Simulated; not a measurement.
Method: DFT PBE, scalar-relativistic, plane waves, PAW. The screen uses 420 eV, coarse Γ-centred meshes (up to 0.6 Å⁻¹ on the start cell), Gaussian smearing of 0.2 eV, tolerances of 0.08 eV/Å and 0.8 GPa and 16 steps at most, with the symmetry of each start kept. No spin polarisation. Energies are free energies per atom, good to about 0.1 eV/atom between metallic cells, end volumes are rough, and groups of ends are read at 0.1 Å.

Two trial cells of Tl2Zn, not yet relaxed:

A.

```cif
data_structure
_symmetry_space_group_name_H-M 'I4/mmm'
_symmetry_Int_Tables_number 139
_cell_length_a 5.2134
_cell_length_b 5.2134
_cell_length_c 6.4384
_cell_angle_alpha 90.000
_cell_angle_beta 90.000
_cell_angle_gamma 90.000
_cell_volume 174.99
loop_
_atom_site_label
_atom_site_type_symbol
_atom_site_symmetry_multiplicity
_atom_site_Wyckoff_symbol
_atom_site_fract_x
_atom_site_fract_y
_atom_site_fract_z
_atom_site_occupancy
Zn1 Zn 2 b 0.00000 0.00000 0.50000 1
Tl1 Tl 4 d 0.00000 0.50000 0.25000 1
```

B.

```cif
data_structure
_symmetry_space_group_name_H-M 'P4/mmm'
_symmetry_Int_Tables_number 123
_cell_length_a 6.6388
_cell_length_b 6.6388
_cell_length_c 4.0047
_cell_angle_alpha 90.000
_cell_angle_beta 90.000
_cell_angle_gamma 90.000
_cell_volume 176.50
loop_
_atom_site_label
_atom_site_type_symbol
_atom_site_symmetry_multiplicity
_atom_site_Wyckoff_symbol
_atom_site_fract_x
_atom_site_fract_y
_atom_site_fract_z
_atom_site_occupancy
Zn1 Zn 2 e 0.50000 0.00000 0.50000 1
Tl1 Tl 4 n 0.22895 0.50000 0.00000 1
```

**Question.** Does the order of the two change on relaxation?

**Answer.** As given, A is lower by 0.87 eV/atom. Relaxed, A is lower by 0.22 eV/atom, so the order holds. A goes from I4/mmm at 29.2 Å³/atom to I4/mmm at 29.1 Å³/atom and gains 0.01 eV/atom. B goes from P4/mmm at 29.4 Å³/atom to P4/mmm at 44.4 Å³/atom and gains 0.66 eV/atom. The closest pair in B goes from Tl–Zn at 2.51 Å to Tl–Zn at 2.80 Å. At the end: counting all near atoms (those within 1.25 times the shortest distance at each site), A has Tl 10, Zn 8 and B has Tl 4, Zn 4.

These runs have no spin–orbit coupling, which can matter for Tl.

Time and hardware: of two of the runs behind this (PBE cell relaxation; inputs of 3 to 6 atoms), the shorter took 3.8 s of wall time and the longer 26 s, on one thread of Intel Xeon 6975P-C (Granite Rapids). Launch command: `dft run input.yaml --threads 1 --pin off --max-ram 2560MiB --backend cpu --events-out ev --progress --plain --runs-dir out`. The hosts were shared, so the times are rough. The program was a development build.
